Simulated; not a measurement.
## K3P and its competing phases

The calculation used DFT PBE, scalar-relativistic, plane waves, PAW. All cells share a 420 eV cutoff and Γ-centred k meshes spaced about 0.3 Å⁻¹ or finer (0.25 for metals, 2π included). No spin polarisation.

The zero of energy is the elements' standard structures at the same level; no fitted shifts are applied. The references include black phosphorus.

These are static total energies at zero pressure. The k mesh leaves some 4 meV/atom of noise in the energy of each metallic cell. The reference form of P is held partly by dispersion forces, which this level lacks.

The competitors are the elements and 6 reference phases of this chemical system (from databases or known types: K2P3, K3P, K3P11, K4P3, KP, KP15), relaxed at the same level; other known phases may be missing.

The candidate was reached from: Mg3Au type (P6_3/mmc).

```cif
data_structure
_symmetry_space_group_name_H-M 'P6_3/mmc'
_symmetry_Int_Tables_number 194
_cell_length_a 5.7334
_cell_length_b 5.7334
_cell_length_c 10.1280
_cell_angle_alpha 90.000
_cell_angle_beta 90.000
_cell_angle_gamma 120.000
_cell_volume 288.33
loop_
_atom_site_label
_atom_site_type_symbol
_atom_site_symmetry_multiplicity
_atom_site_Wyckoff_symbol
_atom_site_fract_x
_atom_site_fract_y
_atom_site_fract_z
_atom_site_occupancy
K1 K 2 b 0.00000 0.00000 0.25000 1
K2 K 4 f 0.33333 0.66667 0.92169 1
P1 P 2 c 0.33333 0.66667 0.25000 1
```

Task: Is it stable, and against what?

Result: Too close to call. Its formation energy is -0.234 eV/atom. The lowest competing mixture at this composition is this:

| phase | space group | source | share of atoms | ΔE_f (eV/atom) |
| --- | --- | --- | --- | --- |
| K | - | element | 0.4167 | -0.0013 |
| K4P3 | Cmcm (No. 63) | Materials Project | 0.5833 | -0.405 |

The lowest database cell of K (-0.0013) lies slightly below the reference, hence the non-zero entry.

The mixture lies at -0.237 eV/atom, and the candidate lies level with it within the noise. The same end was reached from a cell as deposited in COD. It has the Na3As type.
